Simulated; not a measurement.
# Two states of VO

```
V O
1.0
     2.21860    2.21860    0.00000
    -2.21860    2.21860    0.00000
     0.00000    0.00000    4.43719
V O
2 2
Direct
  0.00000 0.00000 0.00000
  0.50000 0.50000 0.50000
  0.00000 0.00000 0.50000
  0.50000 0.50000 0.00000
```

The numbers come from plane-wave PAW DFT: r2SCAN, 500 eV, 8×8×5 Γ-centred k points, fermi-dirac occupations (width 0.1 eV). Nothing was relaxed.

State A: V1 down, V2 up (collinear spin). State B: V1 up, V2 up (collinear spin).

Compare the two self-consistent states.

State A is lower by 152.1 meV an atom at zero smearing; in free energy at this smearing B lies +148.8 meV an atom from A.

| state | free energy (meV/atom) | largest moment in a small sphere (μB) | net moment (μB/cell) | gap on mesh (eV) | pressure (GPa) | largest force (eV/Å) |
| --- | --- | --- | --- | --- | --- | --- |
| A | 0.0 | 2.23 | 0.00 | 0.91 | -14.3 | 0.00 |
| B | 148.8 | 2.31 | 5.90 | metal | -8.3 | 0.00 |

Origin: a known structure type with other elements, at an estimated volume, so it need not be a known compound. Caveats: atoms or cell far from equilibrium; semilocal functionals often miss the gap of such magnets.

Of two timed runs behind this (inputs of 4 atoms), the shorter took 45 s of wall time and the longer 2.9 min, on one thread (processor not recorded). The program was a development build.
